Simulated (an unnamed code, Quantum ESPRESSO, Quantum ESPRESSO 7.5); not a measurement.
**2H-MoS2, 1 layer: capacitance across a vacuum gap**

Aim: potential against charge for 2H-MoS2, 1 layer facing a metal electrode, and the capacitance that follows.

Main program and level: Quantum ESPRESSO 7.5; plane-wave DFT, LDA, GBRV ultrasoft pseudopotentials (geometry by the unnamed code with PAW datasets; geometry under PBE).

**1. The starting structure**

The cell holds 3 atoms: 2 S and 1 Mo. Its edges and angles: a = 3.180 Å, b = 3.180 Å, c = 19.263 Å, α = 90.0°, β = 90.0°, γ = 120.0°. It derives from MoS2. Vacuum lies along c.

**2. Geometry from the unnamed code**

A relaxation in the unnamed code fixes the structure of this slab for the runs on it.

input.yaml

```yaml
crystal:
  lattice:
    - [3.18, 0.0, 0.0]
    - [-1.59, 2.753960784, 0.0]
    - [0.0, 0.0, 19.262597738]
  atoms:
    - { symbol: S, position: [0.3333333333, 0.6666666667, 0.4153126234] }
    - { symbol: Mo, position: [0.0, 0.0, 0.5] }
    - { symbol: S, position: [0.3333333333, 0.6666666667, 0.5846873766] }
kpoints:
  mp_grid: { grid: [12, 12, 1] }
hamiltonian:
  xc: pbe
scf:
  occupations: { method: fermi_dirac, width: 0.05 }
  convergence: { dr2_threshold: 1.0e-08 }
efield:
  axis: 3
  dipole_correction: true
  ramp_position: 0.97
  ramp_width: 0.04
relax:
  f_tol: 0.01
  cell: { fix: [c, alpha, beta] }
output:
  write_potential: true
  write_density: true
  volumetric_format: npy
```

Command:

```bash
> dft run input.yaml --threads 4 --pin off --max-ram 8192MiB --backend cpu --events-out ev --progress --plain --runs-dir out
```

Numbers of over 12 decimals in the logs are rounded to 6 here.

The log of the run:

```text
Warning: relax.cell: scf.convergence.dr2_threshold = 1e-8 eV is looser than the 3e-10 eV advised for a relaxation that steers and ends on the stress (1e-10 eV for each atom of the cell: 3). What an SCF threshold leaves in a stress goes as its square root, and in the free energy as the threshold itself, and one threshold admits the most on a small cell: [figures from the program's tests cut] Set scf.convergence.dr2_threshold to 3e-10 eV or tighter. The threshold is an SCF's pass mark: one that does not reach it within its budget of iterations ends unconverged, or closes short of it on a stop that the run arms, and scf.convergence.dr2_threshold's page says what that costs each kind of run
Engine: dft, aarch64-unknown-linux-gnu
Pseudopotentials: kind: paw
Pseudopotential: S, paw, valence charge 6, recommended cutoff 420 eV (normal), S.paw
Pseudopotential: Mo, paw, valence charge 14, recommended cutoff 420 eV (normal), Mo.paw
Functional definition: PBE
  parameter kappa = 0.804
  parameter beta = 0.066725
  exchange = pbe_x(kappa = kappa, mu = beta*pi^2/3)
  correlation = pbe_c(beta = beta)
Crystal: 3 atoms, lattice volume = 168.694 Å³
Basis set: ecut = 420 eV, 3317 PW (Γ), exchange–correlation on 48×48×270 points (8 copies of the dense FFT grid, shifted against one another)
Bands: 17, of which v1, the nominal top of the filled ones, is band 13 counted from 1 (12 counted from 0)
Symmetry: 6 space group operations
k-points: 19 of 144 (time reversal used)
Non-local potential: S, projectors of the file, l = 0: 2, l = 1: 2, l = 2: 2
Non-local potential: Mo, projectors of the file, l = 0: 3, l = 1: 2, l = 2: 2, l = 3: 1
PAW form: soft (Blöchl's): semilocal exchange-correlation on the pseudo side does not see the compensation charge
PAW one-centre angular grid: S, 110 points (default); XC on 64 Gauss nodes
PAW one-centre angular grid: Mo, 590 points (default); XC on 64 Gauss nodes
Initial density: superposition of atomic densities (neutral atoms: chi_scale 0, normalization atom), corrected by the library's trained network
Initial wavefunctions: pseudopotential atomic-orbital guess
Functional: x = pbe(κ = 0.804, μ = 0.219515), c = pbe(β = 0.066725)
SCF iter   1: F=—  HF=-6762.728133 eV  |F-HF|=—  |Δ(HF+E_count)|=         —  Δρ=3.08e-3  dr2=5.03e-3  ethr=1.77e-3  p=0.000 e·Å  D=3.50e-4 V/Å  ΔV_dip=-0.01 eV  dr2_dipole=1.17e-6  V_vac-E_F(+/−)=5.12/5.13 eV  ⟨swp⟩=9.8  Hψ=2337  notcnv=0
efield: sawtooth ramp at fractional position 0.9700 (set: `efield.ramp_position`, or a place that a band, a saddle search or an elastic batch's reference lends), width 0.0400; the density the first Hamiltonian is built on has a dipole p = 0.000 e·Å; the dipole correction subtracts the counter field D = 3.50e-4 V/Å, which shifts the + side's vacuum level by -0.01 eV against the − side's; the planar-averaged density in the ramp window peaks in size at 3.9e-5 e/Å³
preconditioner: auto → none  [insulator: Δε(μ)=1.673 eV  Ē_g=7.767 eV  σ=0.050 eV  W_gap=1.00  n_scr=12 (ndim 8)  ℏωp=12.1 eV  f_vac=0.644  D(μ)=0.00/eV (n_scr^D=0)  ε∞_Penn≈3.4]
SCF iter   2: F=—  HF=-6762.735278 eV  |F-HF|=—  |Δ(HF+E_count)|=   7.14e-3  Δρ=1.92e-3  dr2=8.14e-3  ethr=1.94e-5  p=-0.000 e·Å  D=-4.42e-4 V/Å  ΔV_dip=0.01 eV  dr2_dipole=2.09e-5  V_vac-E_F(+/−)=5.14/5.13 eV  ⟨swp⟩=2.4  Hψ=769  notcnv=0
SCF iter   3: F=—  HF=-6762.737771 eV  |F-HF|=—  |Δ(HF+E_count)|=   2.49e-3  Δρ=1.93e-3  dr2=1.61e-2  ethr=1.94e-5  p=0.002 e·Å  D=1.75e-3 V/Å  ΔV_dip=-0.03 eV  dr2_dipole=1.88e-4  V_vac-E_F(+/−)=4.98/5.01 eV  ⟨swp⟩=2.2  Hψ=578  notcnv=0
SCF iter   4: F=—  HF=-6762.736135 eV  |F-HF|=—  |Δ(HF+E_count)|=   1.64e-3  Δρ=1.03e-3  dr2=1.15e-3  ethr=1.94e-5  p=-0.001 e·Å  D=-9.00e-4 V/Å  ΔV_dip=0.02 eV  dr2_dipole=6.22e-5  V_vac-E_F(+/−)=5.06/5.04 eV  ⟨swp⟩=2.0  Hψ=402  notcnv=0
SCF iter   5: F=—  HF=-6762.737048 eV  |F-HF|=—  |Δ(HF+E_count)|=   9.13e-4  Δρ=1.95e-4  dr2=5.50e-5  ethr=4.44e-6  p=0.000 e·Å  D=3.07e-4 V/Å  ΔV_dip=-0.01 eV  dr2_dipole=7.06e-6  V_vac-E_F(+/−)=5.03/5.04 eV  ⟨swp⟩=2.4  Hψ=456  notcnv=0
SCF iter   6: F=—  HF=-6762.737143 eV  |F-HF|=—  |Δ(HF+E_count)|=   9.55e-5  Δρ=5.19e-5  dr2=5.51e-6  ethr=2.11e-7  p=-0.000 e·Å  D=-3.15e-5 V/Å  ΔV_dip=0.00 eV  dr2_dipole=5.67e-8  V_vac-E_F(+/−)=5.04/5.04 eV  ⟨swp⟩=2.3  Hψ=492  notcnv=0
SCF iter   7: F=—  HF=-6762.737106 eV  |F-HF|=—  |Δ(HF+E_count)|=   3.69e-5  Δρ=1.08e-5  dr2=1.14e-7  ethr=2.12e-8  p=0.000 e·Å  D=5.86e-7 V/Å  ΔV_dip=-0.00 eV  dr2_dipole=2.98e-10  V_vac-E_F(+/−)=5.04/5.04 eV  ⟨swp⟩=2.3  Hψ=511  notcnv=0
SCF iter   8: F=-6762.737107 eV  HF=-6762.737107 eV  |F-HF|=7.46e-8  |Δ(HF+E_count)|=   2.62e-7  Δρ=3.20e-6  dr2=8.05e-9  ethr=3.85e-11  p=-0.000 e·Å  D=-1.30e-6 V/Å  ΔV_dip=0.00 eV  dr2_dipole=2.95e-11  V_vac-E_F(+/−)=5.04/5.04 eV  ⟨swp⟩=8.4  Hψ=2586  notcnv=0
SCF 1 converged in 8 iterations: F = -6762.737107 eV  dr2 = 8.05e-9
  greatest PAW one-centre occupation: 0.998 electrons in one spin orbital (limit 2), on the Mo atom at site 1 (counted from 0), in its partial waves of l = 0
relax step   1: F+E_penalty+E_count = -6762.73710678 eV  Δ(F+E_penalty+E_count) = +0.000e0 eV  max|allowed force component| = 1.139e0 eV/Å  Δτ_max = 0.0000 Å  P = -1.836 GPa  Ω = 168.694 Å³  fix = [c, alpha, beta]  reactions: c -3.529 GPa  (8 SCF iters, accepted)
Crystal: 3 atoms, lattice volume = 174.240 Å³
Basis set: ecut = 420 eV, 3461 PW (Γ), exchange–correlation on 48×48×270 points (8 copies of the dense FFT grid, shifted against one another)
Initial density: handed on by an earlier stage of this run
Initial wavefunctions: those handed on with the density
iter 1 solved again at ethr=2.20e-4 eV; its pass at ethr=3.10e-3 eV (dr2=5.73e-2 eV) is discarded
SCF iter   1: F=—  HF=-6762.767503 eV  |F-HF|=—  |Δ(HF+E_count)|=         —  Δρ=5.97e-3  dr2=6.71e-2  ethr=2.20e-4  p=-0.000 e·Å  D=-1.33e-6 V/Å  ΔV_dip=0.00 eV  dr2_dipole=3.30e-14  V_vac-E_F(+/−)=5.16/5.16 eV  ⟨swp⟩=1.8  Hψ=2514  notcnv=0
efield: sawtooth ramp at fractional position 0.9700 (set: `efield.ramp_position`, or a place that a band, a saddle search or an elastic batch's reference lends), width 0.0400; the density the first Hamiltonian is built on has a dipole p = -0.000 e·Å; the dipole correction subtracts the counter field D = -1.33e-6 V/Å, which shifts the + side's vacuum level by +0.00 eV against the − side's; the planar-averaged density in the ramp window peaks in size at 2.4e-6 e/Å³
[...]
SCF iter   5: F=—  HF=-6762.815727 eV  |F-HF|=—  |Δ(HF+E_count)|=   5.90e-5  Δρ=1.28e-4  dr2=1.64e-5  ethr=3.07e-6  p=0.000 e·Å  D=1.34e-4 V/Å  ΔV_dip=-0.00 eV  dr2_dipole=1.04e-6  V_vac-E_F(+/−)=5.09/5.09 eV  ⟨swp⟩=2.4  Hψ=437  notcnv=0
SCF iter   6: F=—  HF=-6762.815668 eV  |F-HF|=—  |Δ(HF+E_count)|=   5.92e-5  Δρ=1.31e-4  dr2=2.96e-4  ethr=6.31e-8  p=-0.001 e·Å  D=-1.19e-3 V/Å  ΔV_dip=0.02 eV  dr2_dipole=8.19e-5  V_vac-E_F(+/−)=5.10/5.08 eV  ⟨swp⟩=3.5  Hψ=660  notcnv=0
SCF iter   7: F=—  HF=-6762.815635 eV  |F-HF|=—  |Δ(HF+E_count)|=   3.28e-5  Δρ=2.39e-5  dr2=3.27e-6  ethr=6.31e-8  p=-0.000 e·Å  D=-5.73e-5 V/Å  ΔV_dip=0.00 eV  dr2_dipole=2.07e-7  V_vac-E_F(+/−)=5.09/5.09 eV  ⟨swp⟩=2.5  Hψ=468  notcnv=0
SCF iter   8: F=—  HF=-6762.815594 eV  |F-HF|=—  |Δ(HF+E_count)|=   4.07e-5  Δρ=5.68e-6  dr2=8.56e-8  ethr=1.26e-8  p=-0.000 e·Å  D=-4.93e-6 V/Å  ΔV_dip=0.00 eV  dr2_dipole=1.17e-9  V_vac-E_F(+/−)=5.09/5.09 eV  ⟨swp⟩=2.3  Hψ=409  notcnv=0
SCF iter   9: F=-6762.815594 eV  HF=-6762.815594 eV  |F-HF|=3.02e-9  |Δ(HF+E_count)|=   8.86e-9  Δρ=1.07e-6  dr2=3.64e-9  ethr=3.85e-11  p=0.000 e·Å  D=7.95e-6 V/Å  ΔV_dip=-0.00 eV  dr2_dipole=4.15e-11  V_vac-E_F(+/−)=5.09/5.09 eV  ⟨swp⟩=8.3  Hψ=2558  notcnv=0
SCF 3 converged in 9 iterations: F = -6762.815594 eV  dr2 = 3.64e-9
relax step   3: F+E_penalty+E_count = -6762.81559411 eV  Δ(F+E_penalty+E_count) = -6.228e-2 eV  max|allowed force component| = 8.187e-2 eV/Å  Δτ_max = 0.0666 Å  P = -0.171 GPa  Ω = 169.405 Å³  energy of the carried Pulay correction = -2.378e-5 eV  fix = [c, alpha, beta]  reactions: c -0.243 GPa  (9 SCF iters, accepted)
[...]
relax step   4: F+E_penalty+E_count = -6762.81599948 eV  Δ(F+E_penalty+E_count) = -4.054e-4 eV  max|allowed force component| = 6.140e-3 eV/Å  Δτ_max = 0.0035 Å  P = -0.013 GPa  Ω = 169.205 Å³  energy of the carried Pulay correction = -1.709e-5 eV  fix = [c, alpha, beta]  reactions: c -0.019 GPa  (8 SCF iters, accepted)
Initial wavefunctions: pseudopotential atomic-orbital guess (no wavefunctions were taken with the density)
iter 1 solved again at ethr=7.54e-8 eV; its pass at ethr=3.10e-3 eV (dr2=1.96e-5 eV) is discarded
SCF iter   1: F=—  HF=-6762.816030 eV  |F-HF|=—  |Δ(HF+E_count)|=         —  Δρ=1.67e-5  dr2=1.18e-8  ethr=7.54e-8  p=0.000 e·Å  D=2.79e-6 V/Å  ΔV_dip=-0.00 eV  dr2_dipole=1.62e-11  V_vac-E_F(+/−)=5.09/5.09 eV  ⟨swp⟩=4.3  Hψ=3627  notcnv=0
efield: sawtooth ramp at fractional position 0.9700 (set: `efield.ramp_position`, or a place that a band, a saddle search or an elastic batch's reference lends), width 0.0400; the density the first Hamiltonian is built on has a dipole p = 0.000 e·Å; the dipole correction subtracts the counter field D = 2.79e-6 V/Å, which shifts the + side's vacuum level by -0.00 eV against the − side's; the planar-averaged density in the ramp window peaks in size at 2.5e-6 e/Å³
preconditioner: auto → none  [insulator: Δε(μ)=1.657 eV  Ē_g=8.019 eV  σ=0.050 eV  W_gap=1.00  n_scr=12 (ndim 8)  ℏωp=12.1 eV  f_vac=0.652  D(μ)=0.00/eV (n_scr^D=0)  ε∞_Penn≈3.3]
SCF iter   2: F=—  HF=-6762.815972 eV  |F-HF|=—  |Δ(HF+E_count)|=   5.80e-5  Δρ=8.35e-6  dr2=4.70e-9  ethr=3.85e-11  p=-0.000 e·Å  D=-1.55e-7 V/Å  ΔV_dip=0.00 eV  dr2_dipole=3.75e-10  V_vac-E_F(+/−)=5.09/5.09 eV  ⟨swp⟩=9.9  Hψ=2875  notcnv=0
SCF iter   3: F=—  HF=-6762.816006 eV  |F-HF|=—  |Δ(HF+E_count)|=   3.38e-5  Δρ=3.53e-6  dr2=5.77e-8  ethr=1.81e-11  p=0.000 e·Å  D=1.81e-5 V/Å  ΔV_dip=-0.00 eV  dr2_dipole=1.43e-8  V_vac-E_F(+/−)=5.09/5.09 eV  ⟨swp⟩=3.7  Hψ=659  notcnv=0  recentre
SCF iter   4: F=-6762.816016 eV  HF=-6762.816014 eV  |F-HF|=2.68e-6  |Δ(HF+E_count)|=   7.32e-6  Δρ=1.23e-6  dr2=3.03e-9  ethr=1.81e-11  p=-0.000 e·Å  D=-9.57e-7 V/Å  ΔV_dip=0.00 eV  dr2_dipole=6.40e-10  V_vac-E_F(+/−)=5.09/5.09 eV  ⟨swp⟩=7.3  Hψ=2269  notcnv=0
SCF 5 converged in 4 iterations: F = -6762.816016 eV  dr2 = 3.03e-9
relax step   5: F+E_penalty+E_count = -6762.81601626 eV  Δ(F+E_penalty+E_count) = -1.677e-5 eV  max|allowed force component| = 6.154e-3 eV/Å  Δτ_max = 0.0000 Å  P = -0.013 GPa  Ω = 169.205 Å³  fix = [c, alpha, beta]  reactions: c -0.018 GPa  stress off target by 1.01e-2 GPa on what of the cell is left free  SCF on the basis re-selected at this cell (its energy is not comparable with the rows above)  (4 SCF iters)
basis re-selected at this cell: Δ(F+E_penalty+E_count) = -1.677e-5 eV, ΔP = +0.000 GPa vs the last step (what re-selecting the basis moved, of the pressure what is left beyond the Pulay correction that the steps carried, after the strain that the cell walked since its last selection, with what the two solves' SCF thresholds leave and, on support functions, any second-order correction that the steps lacked; it is no m [...]
WARN: The input density's exchange-correlation potential varies sharply where the density is thin. Do not read a vacuum level from v_tot or v_xc, or from such a field of the output density. On a cell that repeats whose density bears no net charge and no dipole along the vacuum's axis use v_es (v_loc + v_h of the components); under efield.dipole_correction with no amplitude use v_es + v_field, which holds any external [...]
SCF converged after 4 iterations
Free energy (F): -6762.816016 eV
Harris-Foulkes:  -6762.816014 eV  (|F-HF|=2.68e-6)
Internal energy: -6762.816016 eV  (E = F + TS)
E sigma→0 (E₀):  -6762.816016 eV
Fermi energy:    0.030891 eV
Dipole field:    D = 0.000036 V/Å  (p = 0.000034 e·Å, saw-weighted, corrected)
Work function:   Φ+ = 5.0919 eV   Φ− = 5.0925 eV
Levels:          The Fermi level and band energies are counted from a zero that moves with the ramp; work functions are not
--- Per-component energies (eV) ---
  E_band       = -442.843921
  E_kinetic    = 654.872944
  E_local      = -15152.109989  (includes V_loc(G=0)·N_el)
  E_nonlocal   = 199.059942
  E_hartree    = 7206.464833
  E_xc         = -378.026990
  E_vxc        = -404.333284  (∫ρ·V_xc dr)
  E_paw        = -4401.469108  (= ΣΔE_a)
  E_vpaw       = -153.266054  (= ΣTr[D̂ρ^β])
  E_aug_tail   = 0.000043  (compensation charges beyond the density's cutoff)
  E_efield     = 0.000000  (sawtooth field / dipole correction)
  E_vefield    = -0.000180  (∫n·V_field dr)
  E_ewald      = 5108.392309
  E_smearing   = -0.000000  (= −TS)
  E_closure    = 0.000000  (closes the sum)
  Σ components = -6762.816016   (vs F -6762.816016, Δ=0.00e0)
--- Forces (eV/Å), atoms counted from 1 ---
  atom   1  S      0.00000000     0.00000000     0.00615007
  atom   2  Mo     0.00000000     0.00000000    -0.00002979
  atom   3  S      0.00000000     0.00000000    -0.00613106
  max |Σ_I F_I| component: 1.08e-5 eV/Å
--- Stress (GPa, compression-positive) ---
       -0.010078       0.000000       0.000000
       -0.000000      -0.010078       0.000000
        0.000000       0.000000      -0.018184
  P = ⅓ Tr σ = -0.0128 GPa (-0.128 kbar)
--- Band table (eV; the first three rows and the last of 19) ---
  k-point 0: bands = [... 9 lower, -2.5831, -2.3207, -2.3207, -0.8181, 1.9359, 1.9359, 2.1829, 2.1829]
  k-point 1: bands = [... 9 lower, -3.0748, -2.4830, -1.9852, -0.8700, 1.8027, 1.9074, 2.0677, 2.1144]
  k-point 2: bands = [... 9 lower, -3.0202, -2.8657, -1.8930, -1.1040, 1.4780, 1.7491, 1.7997, 2.5240]
  k-point 18: bands = [... 9 lower, -4.3586, -3.6789, -2.9586, -0.8364, 0.8388, 2.2422, 2.7086, 4.0243]
--- Relaxed structure (4 steps of the walk, 4 accepted, 1 SCFs on fresh bases) ---
  F+E_penalty+E_count = -6762.81601626 eV   max|allowed force component| = 6.154e-3 eV/Å   (the final SCF, on the basis selected at the relaxed cell)
  cell:  # Å, volume = 169.2047 Å³
    - [3.184809, 0, 0]
    - [-1.592405, 2.758126, 0]
    - [0, 0, 19.262597738]
  atoms:
    - { symbol: S, position: [0.333333, 0.666667, 0.418860] }
    - { symbol: Mo, position: [0, -2.878355989888597e-17, 0.500000] }
    - { symbol: S, position: [0.333333, 0.666667, 0.581140] }
```

Run time: 6.5 s. Hardware: 4 threads of Arm Neoverse V2, shared host; peak memory 0.43 GiB.

Step by step:

```
step  energy less that of the first step (eV)  largest force component (eV/Å)  pressure (GPa)  volume (Å³)
   1                                   0.0000                          1.1387           -1.84       168.69
   2                                  -0.0162                          0.9298            0.65       174.24
   3                                  -0.0785                          0.0819           -0.17       169.40
   4                                  -0.0789                          0.0061           -0.01       169.20
  5*                                  -0.0789                          0.0062           -0.01       169.20
```

Relaxation steps marked * repeat the geometry before them on a plane-wave basis chosen anew for their cell, so energy and pressure can jump there.

```
cell as run  before  after  change
      a (Å)   3.180  3.185  +0.2 %
      b (Å)   3.180  3.185  +0.2 %
```

The atoms that moved most (Å, along periodic axes as changes of fractional coordinates times the final cell, across vacuum about the mean position):

```
atom     dx     dy      dz  length
  S3  0.000  0.000  -0.068   0.068
  S1  0.000  0.000   0.068   0.068
```

The relaxed structure:

```xyz
3
Lattice="3.1848 0.0000 0.0000 -1.5924 2.7581 0.0000 0.0000 0.0000 19.2626" Properties=species:S:1:pos:R:3
S     0.0000    1.8388    8.0683
Mo    0.0000    0.0000    9.6313
S     0.0000    1.8388   11.1943
```

Read from the output:

```
free energy                                                      : -6762.8160 eV
Fermi energy                                                     : 0.03089 eV
gap by band count                                                : 1.657 eV
symmetry operations                                              : 6
dipole along the normal                                          : 3.37e-5 e·Å
vacuum level at the upper face over a Fermi level inside the gap : 5.092 eV
vacuum level at the lower face over a Fermi level inside the gap : 5.093 eV
```

(Part 1 of 5 ends here.)

[Logs are printed without paths, hosts, clocks, repeated set-up lines and the standing remarks that a program may print on its own settings, such as how far it seeks lower states.]

[Hosts, paths, dates, database ids (printed as entryN), source tags and the programs' standing remarks are cut or masked in the printed files.]

[Maps of the electrostatic potential energy from the unnamed code leave out the sawtooth potential of an applied field or a dipole correction, so their vacuum need not be flat; planar profiles and work functions include it.]
